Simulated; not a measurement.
# A defect in a wire: Al wire along [110], 4 atoms a period, Ni in place of one Al, part 2 of 3

What does the defect do to the conductance?

DFT PBE, plane waves, PAW; relaxation of a wire's period (the session's first sound run).

So far. Step 2 (Relaxation of atoms and period): The cell's length comes to 2.578 Å with spin left out.

**3. The perfect wire**

This step: DFT PBE, plane waves, PAW; channels and complex bands of a perfect wire.

At the relaxed period the Bloch states of the perfect wire are found at each energy: those that move forward count the open channels, and those that decay describe how a disturbance dies away inside the wire itself. An energy step of 0.035 eV is under the 0.039 eV that the program asks for its thermal average at 300 K.

The input, input.yaml:

```yaml
crystal:
  lattice:
    - [10.84, 0.0, 0.0]
    - [0.0, 9.657, 0.0]
    - [0.0, 0.0, 2.5781267298]
  atoms:
    - { symbol: Al, position: [0.309573755, 0.499985057, 0.0] }
    - { symbol: Al, position: [0.690426245, 0.499985057, 0.0] }
    - { symbol: Al, position: [0.5, 0.354680823, 0.5] }
    - { symbol: Al, position: [0.5, 0.645289291, 0.5] }
kpoints:
  mp_grid: { grid: [1, 1, 32] }
scf:
  occupations: { method: fermi_dirac, width: 0.05 }
hamiltonian:
  xc: pbe
output:
  transmission:
    e_range: [-1.26, 1.26]
    de: 0.035
    kmesh: [1, 1]
    reduced_basis: true
    leads: [[0, 0]]
basis:
  ecutwfc: "350 eV"
```

Command:

```
$ dft run input.yaml --threads 4 --pin off --max-ram 16384MiB --backend cpu --events-out ev --progress --plain --runs-dir out
```

Numbers of over 12 decimals in the logs are rounded to 6 here.

Log:

```text
Warning: basis.ecutwfc = 350 eV is below the records' recommended 420 eV, and the density's cutoff is lower with it unless basis.ecutrho_ratio is high enough to keep the records' density cutoff: compare with a run at a higher cutoff
[...]
Crystal: 4 atoms, lattice volume = 269.883 Å³
Basis set: ecut = 350 eV, 3979 PW (Γ)
Bands: 10, of which v1, the nominal top of the filled ones, is band 6 counted from 1 (5 counted from 0)
Symmetry: 8 space group operations
[...]
k-points: 17 of 32
[...]
SCF iter   1: F=—  HF=-2147.235522 eV  |F-HF|=—  |Δ(HF+E_count)|=         —  Δρ=1.82e-3  dr2=1.46e-2  ethr=1.77e-3  ⟨swp⟩=8.2  Hψ=1516  notcnv=0
[...]
SCF iter   6: F=-2147.237990 eV  HF=-2147.237990 eV  |F-HF|=3.79e-10  |Δ(HF+E_count)|=   2.58e-7  Δρ=1.32e-6  dr2=5.64e-9  ethr=8.33e-10  ⟨swp⟩=5.2  Hψ=711  notcnv=0
SCF 1 converged in 6 iterations: F = -2147.237990 eV  dr2 = 5.64e-9
[...]
transmission: 3 of 18 steps passed
transmission: 6 of 18 steps passed
[...]
transmission: 18 of 18 steps passed
SCF converged after 6 iterations
Free energy (F): -2147.237990 eV
[...]
Internal energy: -2147.220745 eV  (E = F + TS)
E sigma→0 (E₀):  -2147.229368 eV
Entropy (-TS):   -0.017245 eV (-4.311 meV/atom)
Fermi energy:    -1.153289 eV
[...]
--- Band table (eV; the first three rows and the last of 17) ---
[...]
--- Transmission ---
  basis      : 765 plane waves across, 3 finite elements along
  points     : 1, standing for a mesh of 1 x 1
  filling    : by the input's occupations and mesh, since the crystals that have channels conduct as metals do. If one of these is a semiconductor, that mesh has misplaced its level
  energies   : 73 from -1.260000 to 1.260000 eV about the Fermi level, 0.035000 eV apart; the leads are filled to 0.000000 eV, and channels, transmission and decay are at 0.000000 eV
  crystal 0  : Al4, at the sites [0, 0], period 2.5781 Å: whole cells are its period
    offset         : up to 0.0000 Å between an atom of the period and one for which it stands
    filled         : 0.4 meV under the level at which it is neutral
    channels       : 6.000000e0 a spin
    conductance    : 3.9452e14 S/m² at 300 K; may be off by some 0.0 % by where its bands' edges are placed, 0.1 % from the distance to neutral
```

It took 32 s on 4 threads of Arm Neoverse V1, shared host; peak memory 0.79 GiB; 1.8 min of CPU time.

The column dr2 measures how far the density is from self-consistency, as an energy; F and HF (Harris–Foulkes) agree once it is small.

Numbers from this step:

| Quantity | Value |
| --- | --- |
| energy at zero smearing | -2147.2294 eV |
| channels at the energy nearest the Fermi level, one spin | 6 |
| conductance of the lead as this run defines it | 5.330 G₀ |
| band gap | 0 eV |

The open channels of the lead, one spin by energy, zero at the Fermi level:

energy (eV), open channels of the lead, one spin and a bar from the least value:
```
   -1.190       2.00 
   -1.085       2.00 
   -1.015       2.00 
   -0.910       3.00 #####
   -0.805       3.00 #####
   -0.700       4.00 ##########
   -0.595       4.00 ##########
   -0.490       4.00 ##########
   -0.385       4.00 ##########
   -0.315       6.00 ####################
   -0.210       6.00 ####################
   -0.105       6.00 ####################
    0.000       6.00 ####################
    0.105       4.00 ##########
    0.210       4.00 ##########
    0.315       5.00 ###############
    0.385       5.00 ###############
    0.490       5.00 ###############
    0.595       5.00 ###############
    0.700       7.00 #########################
    0.805       8.00 ##############################
    0.910       8.00 ##############################
    1.015       8.00 ##############################
    1.085       8.00 ##############################
    1.190       8.00 ##############################
```

The slowest values at each energy, most degenerate partners merged, listed up to 1.5 1/Å. The Im kz of the slowest decaying states by energy, zero at the Fermi level:

```csv
energy (eV),decay 1 (Å⁻¹),decay 2 (Å⁻¹),decay 3 (Å⁻¹),decay 4 (Å⁻¹)
-1.190,0.0522,0.0749,0.078,0.275
-1.015,0.0595,0.0753,0.0812,0.159
-0.805,0.00838,0.0767,0.0891,0.666
-0.595,0.0617,0.0942,0.620,0.907
-0.385,0.0189,0.0926,0.570,0.875
-0.210,0.0861,0.525,0.847,0.853
0.000,0.0704,0.464,0.812,0.820
0.210,0.0375,0.0432,0.395,0.776
0.385,0.0461,0.326,0.744,0.754
0.595,0.0295,0.216,0.704,0.716
0.805,0.661,0.675,0.693,0.872
1.015,0.616,0.632,0.651,0.840
1.190,0.575,0.593,0.613,0.811
```

By hand: the program gives 3.9452 × 10^14 S/m² over the cell's cross-section of 104.68 Å² = 1.047 × 10^-18 m², so one cell conducts 4.130 × 10^-4 S. Divided by G0 = 2e²/h = 7.748 × 10^-5 S this is 5.33 G0, a resistance of 2.42 kΩ.

At the computed energy nearest the Fermi level there are 6 channels a spin, and the thermal average gives 5.33 G₀.

**4. Relaxation of the scattering region**

This step: DFT PBE, plane waves, PAW; relaxation of a junction in a wire, ends held.

System of this step: Al wire along [110], 4 atoms a period, Ni in place of one Al. The cell holds 36 atoms: 35 Al and 1 Ni. Cell: a = 10.840 Å, b = 9.657 Å, c = 23.203 Å, α = 90.0°, β = 90.0°, γ = 90.0°. Regions: held atoms, 24 atoms (24 Al); free atoms, 12 atoms (11 Al and 1 Ni). Vacuum lies along a and b. The structure's axis is c.

12 atoms at the defect are free to relax, while 24 stay where the perfect wire has them, so that the ends still repeat as a lead. The cutoff is set under the files' recommended one to save time.

The input, input.yaml:

```yaml
crystal:
  lattice:
    - [10.84, 0.0, 0.0]
    - [0.0, 9.657, 0.0]
    - [0.0, 0.0, 23.2031405679]
  atoms:
    - { symbol: Al, position: [0.309573755, 0.499985057, 0.0] }
    - { symbol: Al, position: [0.690426245, 0.499985057, 0.0] }
    - { symbol: Al, position: [0.5, 0.354680823, 0.055555556] }
    - { symbol: Al, position: [0.5, 0.645289291, 0.055555556] }
    - { symbol: Al, position: [0.309573755, 0.499985057, 0.111111111] }
    - { symbol: Al, position: [0.690426245, 0.499985057, 0.111111111] }
    - { symbol: Al, position: [0.5, 0.354680823, 0.166666667] }
    - { symbol: Al, position: [0.5, 0.645289291, 0.166666667] }
    - { symbol: Al, position: [0.309573755, 0.499985057, 0.222222222] }
    - { symbol: Al, position: [0.690426245, 0.499985057, 0.222222222] }
    - { symbol: Al, position: [0.5, 0.354680823, 0.277777778] }
    - { symbol: Al, position: [0.5, 0.645289291, 0.277777778] }
    - { symbol: Al, position: [0.309573755, 0.499985057, 0.333333333] }
    - { symbol: Al, position: [0.690426245, 0.499985057, 0.333333333] }
    - { symbol: Al, position: [0.5, 0.354680823, 0.388888889] }
    - { symbol: Al, position: [0.5, 0.645289291, 0.388888889] }
    - { symbol: Ni, position: [0.309573755, 0.499985057, 0.444444444], spin: 1.0 }
    - { symbol: Al, position: [0.690426245, 0.499985057, 0.444444444] }
    - { symbol: Al, position: [0.5, 0.354680823, 0.5] }
    - { symbol: Al, position: [0.5, 0.645289291, 0.5] }
    - { symbol: Al, position: [0.309573755, 0.499985057, 0.555555556] }
    - { symbol: Al, position: [0.690426245, 0.499985057, 0.555555556] }
    - { symbol: Al, position: [0.5, 0.354680823, 0.611111111] }
    - { symbol: Al, position: [0.5, 0.645289291, 0.611111111] }
    - { symbol: Al, position: [0.309573755, 0.499985057, 0.666666667] }
    - { symbol: Al, position: [0.690426245, 0.499985057, 0.666666667] }
    - { symbol: Al, position: [0.5, 0.354680823, 0.722222222] }
    - { symbol: Al, position: [0.5, 0.645289291, 0.722222222] }
    - { symbol: Al, position: [0.309573755, 0.499985057, 0.777777778] }
    - { symbol: Al, position: [0.690426245, 0.499985057, 0.777777778] }
    - { symbol: Al, position: [0.5, 0.354680823, 0.833333333] }
    - { symbol: Al, position: [0.5, 0.645289291, 0.833333333] }
    - { symbol: Al, position: [0.309573755, 0.499985057, 0.888888889] }
    - { symbol: Al, position: [0.690426245, 0.499985057, 0.888888889] }
    - { symbol: Al, position: [0.5, 0.354680823, 0.944444444] }
    - { symbol: Al, position: [0.5, 0.645289291, 0.944444444] }
magnetization:
  spin_polarized: true
kpoints:
  mp_grid: { grid: [1, 1, 2] }
scf:
  occupations: { method: fermi_dirac, width: 0.1 }
hamiltonian:
  xc: pbe
relax:
  constraints:
    - { sites: [0, 1, 2, 3, 4, 5, 6, 7, 8, 9, 10, 11, 24, 25, 26, 27, 28, 29, 30, 31, 32, 33, 34, 35] }
  f_tol: 0.06
  max_steps: 35
basis:
  ecutwfc: "350 eV"
```

Log:

```text
[...]
Warning: crystal.symmetry: narrowed to the stabiliser of the relax constraints — unitary ops 4 → 2; lowered at sites 10, 11, 22, 23 (the operations that carried what is held of a site onto what its image site leaves free; the constrained walk keeps no symmetry that its constraints do not admit)
[...]
Crystal: 36 atoms, lattice volume = 2428.948 Å³
Basis set: ecut = 350 eV, 36151 PW (Γ), exchange–correlation on 144×120×288 points (8 copies of the dense FFT grid, shifted against one another)
Bands: 98, of which v1, the nominal top of the filled ones, is band 62 counted from 1 (61 counted from 0)
Symmetry: 2 space group operations
k-points: 2
[...]
Starting moments: Σ|m| = 1 μB on 1 of 36 sites
[...]
SCF iter   1: F=—  HF=-24635.936252 eV  |F-HF|=—  |Δ(HF+E_count)|=         —  Δρ=1.17e-2 (↑1.02e-2 ↓1.17e-2)  dr2=4.47e1  dr2_m=7.75e-2  M=0.840 μB ∫|m|=1.076 μB  β_m=0.30  ethr=3.10e-3  ⟨swp⟩=7.0  Hψ=2199  notcnv=0
[...]
spin=Collinear: LDOS preconditioning applied to the charge; magnetization (m = ρ↑ − ρ↓) channel mixes plain (no charge-response kernel on spin).
SCF iter   2: F=—  HF=-24629.356957 eV  |F-HF|=—  |Δ(HF+E_count)|=    6.58e0  Δρ=7.11e-3 (↑5.98e-3 ↓7.11e-3)  dr2=1.39e1  dr2_m=5.57e-2  M=0.787 μB ∫|m|=1.053 μB  β_m=0.47  ethr=3.10e-3  ⟨swp⟩=3.0  Hψ=854  notcnv=0  defer=16
[...]
SCF iter  11: F=-24627.573459 eV  HF=-24627.573459 eV  |F-HF|=5.58e-8  |Δ(HF+E_count)|=   1.11e-6  Δρ=1.75e-6 (↑1.75e-6 ↓1.62e-6)  dr2=3.23e-7  dr2_m=2.20e-8  M=0.002 μB ∫|m|=0.002 μB  ethr=4.80e-9  ⟨swp⟩=1.0  Hψ=923  notcnv=0
WARN: the starting moments were not kept: the SCF closed with an absolute magnetisation of 2.4e-3 μB, where they sum to 1 μB in size (1 site). That is at most 0.1 of that sum. Measured as dr2_m measures the in/out step, that magnetisation stands 8.0e-8 eV from none, at or under the dr2_threshold of 9.0e-5 eV: it is no larger than a step whose dr2_m would equal this threshold. The system may hold no moment; this SCF s [...]
SCF 1 converged in 11 iterations: F = -24627.573459 eV  dr2 = 3.23e-7
[...]
relax step   1: F+E_penalty+E_count = -24627.57345895 eV  Δ(F+E_penalty+E_count) = +0.000e0 eV  max|allowed force component| = 2.044e0 eV/Å  Δτ_max = 0.0000 Å  (11 SCF iters, dr2 threshold 9.00e-5 eV, accepted)
[...]
Starting moments: Σ|m| = 1 μB on 1 of 36 sites; this step starts from the density that it was given
[...]
SCF iter   8: F=-24628.048195 eV  HF=-24628.048195 eV  |F-HF|=1.35e-7  |Δ(HF+E_count)|=   6.84e-7  Δρ=2.61e-6 (↑1.42e-6 ↓2.61e-6)  dr2=3.36e-7  dr2_m=3.15e-8  M=-0.001 μB ∫|m|=0.002 μB  ethr=3.80e-9  ⟨swp⟩=1.0  Hψ=945  notcnv=0
the starting moments were not kept: the SCF closed with an absolute magnetisation of 1.9e-3 μB, where they sum to 1 μB in size (1 site). That is at most 0.1 of that sum. Measured as dr2_m measures the in/out step, that magnetisation stands 3.7e-8 eV from none, at or under the dr2_threshold of 1.0e-4 eV: it is no larger than a step whose dr2_m would equal this threshold.
SCF 2 converged in 8 iterations: F = -24628.048195 eV  dr2 = 3.36e-7
relax step   2: F+E_penalty+E_count = -24628.04819525 eV  Δ(F+E_penalty+E_count) = -4.747e-1 eV  max|allowed force component| = 1.622e0 eV/Å  Δτ_max = 0.1984 Å  (8 SCF iters, dr2 threshold 1.00e-4 eV, accepted)
SCF iter   1: F=—  HF=-24628.086327 eV  |F-HF|=—  |Δ(HF+E_count)|=         —  Δρ=5.65e-3 (↑4.65e-3 ↓5.65e-3)  dr2=2.79e-1  dr2_m=5.50e-1  M=-0.032 μB ∫|m|=0.073 μB  β_m=0.30  ethr=2.24e-3  ⟨swp⟩=4.0  Hψ=1135  notcnv=0
[...]
SCF iter   8: F=-24628.329684 eV  HF=-24628.329684 eV  |F-HF|=1.80e-7  |Δ(HF+E_count)|=   1.12e-6  Δρ=1.28e-6 (↑1.28e-6 ↓1.17e-6)  dr2=5.27e-8  dr2_m=2.50e-8  M=-0.001 μB ∫|m|=0.002 μB  ethr=7.19e-10  ⟨swp⟩=1.0  Hψ=1134  notcnv=0
[...]
SCF 3 converged in 8 iterations: F = -24628.329684 eV  dr2 = 5.27e-8
relax step   3: F+E_penalty+E_count = -24628.32968389 eV  Δ(F+E_penalty+E_count) = -2.815e-1 eV  max|allowed force component| = 8.092e-1 eV/Å  Δτ_max = 0.1950 Å  (8 SCF iters, dr2 threshold 1.00e-4 eV, accepted)
[...]
relax step   4: F+E_penalty+E_count = -24628.45679854 eV  Δ(F+E_penalty+E_count) = -1.271e-1 eV  max|allowed force component| = 2.152e-1 eV/Å  Δτ_max = 0.1948 Å  (8 SCF iters, dr2 threshold 1.00e-4 eV, accepted)
[...]
relax step   5: F+E_penalty+E_count = -24628.50902193 eV  Δ(F+E_penalty+E_count) = -5.222e-2 eV  max|allowed force component| = 1.146e-1 eV/Å  Δτ_max = 0.2000 Å  (11 SCF iters, accepted)
[...]
relax step   6: F+E_penalty+E_count = -24628.52178806 eV  Δ(F+E_penalty+E_count) = -1.277e-2 eV  max|allowed force component| = 5.757e-2 eV/Å  Δτ_max = 0.1864 Å  (12 SCF iters, accepted)
[...]
relax step   7: F+E_penalty+E_count = -24628.52734591 eV  Δ(F+E_penalty+E_count) = -5.558e-3 eV  max|allowed force component| = 2.710e-2 eV/Å  Δτ_max = 0.0609 Å  (8 SCF iters, accepted)
SCF iter   1: F=—  HF=-24628.529359 eV  |F-HF|=—  |Δ(HF+E_count)|=         —  Δρ=3.65e-4 (↑3.19e-4 ↓3.65e-4)  dr2=1.27e-2  dr2_m=1.83e-3  M=-0.001 μB ∫|m|=0.003 μB  β_m=0.65  ethr=1.33e-4  ⟨swp⟩=3.0  Hψ=890  notcnv=0
[...]
SCF iter   8: F=-24628.529041 eV  HF=-24628.529041 eV  |F-HF|=4.77e-10  |Δ(HF+E_count)|=   2.71e-8  Δρ=1.62e-7 (↑1.60e-7 ↓1.62e-7)  dr2=4.50e-9  dr2_m=3.58e-11  M=0.000 μB ∫|m|=0.000 μB  ethr=2.93e-11  ⟨swp⟩=1.8  Hψ=1313  notcnv=0
[...]
SCF 8 converged in 8 iterations: F = -24628.529041 eV  dr2 = 4.50e-9
relax step   8: F+E_penalty+E_count = -24628.52904067 eV  Δ(F+E_penalty+E_count) = -1.695e-3 eV  max|allowed force component| = 8.651e-3 eV/Å  Δτ_max = 0.0649 Å  (8 SCF iters, accepted)
SCF converged after 8 iterations
Magnetization: 0.0000 μB (61.5000 up, 61.5000 down)
Absolute magnetization: 0.0000 μB (∫|ρ↑−ρ↓|, with the PAW one-centre terms)
[...]
Per-site moments (μB) at R_I (Å): [(4.6469036027705074e-8, 1.063477), (-3.9983144701680144e-7, 1.063477), (1.379229746777699e-8, 1.063477), (1.379229750241576e-8, 1.063477), (-2.7071751385614683e-8, 1.063477), (-4.533354956795036e-7, 1.063477), (-1.8571890455061924e-7, 1.063477), (-1.8571890452372195e-7, 1.063477), (-1.8999769910231988e-7, 1.063477), (-5.775134355983636e-9, 1.056979), (4.9831482514789005e-8, 1.063477 [...]
Free energy (F): -24628.529041 eV
[...]
Internal energy: -24627.904266 eV  (E = F + TS)
E sigma→0 (E₀):  -24628.216653 eV
Entropy (-TS):   -0.624775 eV (-17.355 meV/atom)
Fermi energy:    -1.058705 eV
[...]
--- Forces (eV/Å), atoms counted from 1 ---
  atom   1  Al    -0.02039114     0.00000000    -0.06145964
  atom   2  Al     0.10745979     0.00000000    -0.02788778
  atom   3  Al    -0.01985057    -0.03579906    -0.01361558
  atom   4  Al    -0.01985057     0.03579906    -0.01361558
  atom   5  Al    -0.05521755     0.00000000     0.08725495
  atom   6  Al     0.02549833     0.00000000     0.10771463
  atom   7  Al    -0.02991010    -0.00414877     0.06400518
  atom   8  Al    -0.02991010     0.00414877     0.06400518
  atom   9  Al    -0.12985815     0.00000000     0.55197122
  atom  10  Al     0.06297016     0.00000000    -0.14509225
  atom  11  Al     0.06219564    -0.08602442    -0.16906922
  atom  12  Al     0.06219564     0.08602442    -0.16906922
  atom  13  Al    -0.00294534     0.00000000    -0.00765166
  atom  14  Al    -0.00153788     0.00000000    -0.00169365
  atom  15  Al     0.00384310    -0.00268970    -0.00442678
  atom  16  Al     0.00384310     0.00268970    -0.00442678
  atom  17  Ni    -0.00256366     0.00000000     0.00064089
  atom  18  Al    -0.00221651     0.00000000     0.00008056
  atom  19  Al     0.00685768    -0.00149159     0.00532106
  atom  20  Al     0.00685768     0.00149159     0.00532106
  atom  21  Al    -0.00297661     0.00000000     0.00865133
  atom  22  Al     0.00042084     0.00000000     0.00097420
  atom  23  Al     0.00103802     0.00359423     0.00265850
  atom  24  Al     0.00103802    -0.00359423     0.00265850
  atom  25  Al    -0.06581793     0.00000000    -0.53838721
  atom  26  Al     0.14434874     0.00000000     0.20442668
  atom  27  Al    -0.03396093    -0.00232553     0.05617190
  atom  28  Al    -0.03396093     0.00232553     0.05617190
  atom  29  Al    -0.06758287     0.00000000    -0.06533744
  atom  30  Al     0.02347670     0.00000000    -0.09835299
  atom  31  Al    -0.02235257    -0.03024791     0.01023172
  atom  32  Al    -0.02235257     0.03024791     0.01023172
  atom  33  Al    -0.03036547     0.00000000     0.05058789
  atom  34  Al     0.10273624     0.00000000     0.02162380
  atom  35  Al    -0.01055939    -0.01084896     0.00469125
  atom  36  Al    -0.01055939     0.01084896     0.00469125
  max |Σ_I F_I| component: 3.94e-5 eV/Å
--- Relaxed structure (8 steps of the walk, 8 accepted, 0 SCFs on fresh bases) ---
  F+E_penalty+E_count = -24628.52904067 eV   max|allowed force component| = 8.651e-3 eV/Å
  atoms:
    - { symbol: Al, position: [0.309573755, 0.499985, -5.555553914281406e-11] }
    - { symbol: Al, position: [0.690426245, 0.499985, -5.555553914281406e-11] }
    - { symbol: Al, position: [0.5, 0.354681, 0.055556] }
    - { symbol: Al, position: [0.5, 0.645289, 0.055556] }
    - { symbol: Al, position: [0.309573755, 0.499985, 0.111111] }
    - { symbol: Al, position: [0.690426245, 0.499985, 0.111111] }
    - { symbol: Al, position: [0.5, 0.354681, 0.166667] }
    - { symbol: Al, position: [0.5, 0.645289, 0.166667] }
    - { symbol: Al, position: [0.309573755, 0.499985, 0.222222] }
    - { symbol: Al, position: [0.690426245, 0.499985, 0.222222] }
    - { symbol: Al, position: [0.5, 0.354681, 0.277778] }
    - { symbol: Al, position: [0.5, 0.645289, 0.277778] }
    - { symbol: Al, position: [0.328940, 0.499985, 0.342101] }
    - { symbol: Al, position: [0.691036, 0.499985, 0.332654] }
    - { symbol: Al, position: [0.515582, 0.337633, 0.388813] }
    - { symbol: Al, position: [0.515582, 0.662337, 0.388813] }
    - { symbol: Ni, position: [0.398797, 0.499985, 0.445144] }
    - { symbol: Al, position: [0.693002, 0.499985, 0.444540] }
    - { symbol: Al, position: [0.517249, 0.337815, 0.501006] }
    - { symbol: Al, position: [0.517249, 0.662155, 0.501006] }
    - { symbol: Al, position: [0.332095, 0.499985, 0.548305] }
    - { symbol: Al, position: [0.693864, 0.499985, 0.556311] }
    - { symbol: Al, position: [0.503779, 0.352752, 0.612363] }
    - { symbol: Al, position: [0.503779, 0.647218, 0.612363] }
    - { symbol: Al, position: [0.309573755, 0.499985, 0.666667] }
    - { symbol: Al, position: [0.690426245, 0.499985, 0.666667] }
    - { symbol: Al, position: [0.5, 0.354681, 0.722222] }
    - { symbol: Al, position: [0.5, 0.645289, 0.722222] }
    - { symbol: Al, position: [0.309573755, 0.499985, 0.777778] }
    - { symbol: Al, position: [0.690426245, 0.499985, 0.777778] }
    - { symbol: Al, position: [0.5, 0.354681, 0.833333] }
    - { symbol: Al, position: [0.5, 0.645289, 0.833333] }
    - { symbol: Al, position: [0.309573755, 0.499985, 0.888889] }
    - { symbol: Al, position: [0.690426245, 0.499985, 0.888889] }
    - { symbol: Al, position: [0.5, 0.354681, 0.944444] }
    - { symbol: Al, position: [0.5, 0.645289, 0.944444] }
```

The job ended after 2.8 min (4 threads; peak memory 3.6 GiB; 11 min of CPU time).

Relaxation path:

```csv
step,energy less that of the first step (eV),largest force component (eV/Å)
1,0.0000,2.0443
2,-0.4747,1.6224
3,-0.7562,0.8092
4,-0.8833,0.2152
5,-0.9356,0.1147
6,-0.9483,0.0576
7,-0.9539,0.0271
8,-0.9556,0.0087
```

The atoms that moved most (Å):

```csv
atom,dx,dy,dz,length
Ni17,0.967,0.000,0.016,0.967
Al21,0.244,0.000,-0.168,0.296
Al13,0.210,0.000,0.203,0.292
Al19,0.187,-0.163,0.023,0.249
Al20,0.187,0.163,0.023,0.249
Al15,0.169,-0.165,-0.002,0.236
Al16,0.169,0.165,-0.002,0.236
Al24,0.041,0.019,0.029,0.054
```

Numbers from this step:

```yaml
energy_at_zero_smearing: -24628.2167 eV
```

The largest force component on a free atom ends at 0.009 eV/Å, under the limit of 0.06. Ni ends nearest to Al at 2.40 Å, Al at 2.40 Å, Al at 2.40 Å, Al at 2.40 Å, Al at 2.50 Å and Al at 2.51 Å.

(Part 2 of 3 ends here.)

[Logs are printed without paths, hosts, clocks, repeated set-up lines and the standing remarks that a program may print on its own settings, such as how far it seeks lower states.]

[Hosts, paths, dates, database ids (printed as entryN), source tags and the programs' standing remarks are cut or masked in the printed files.]
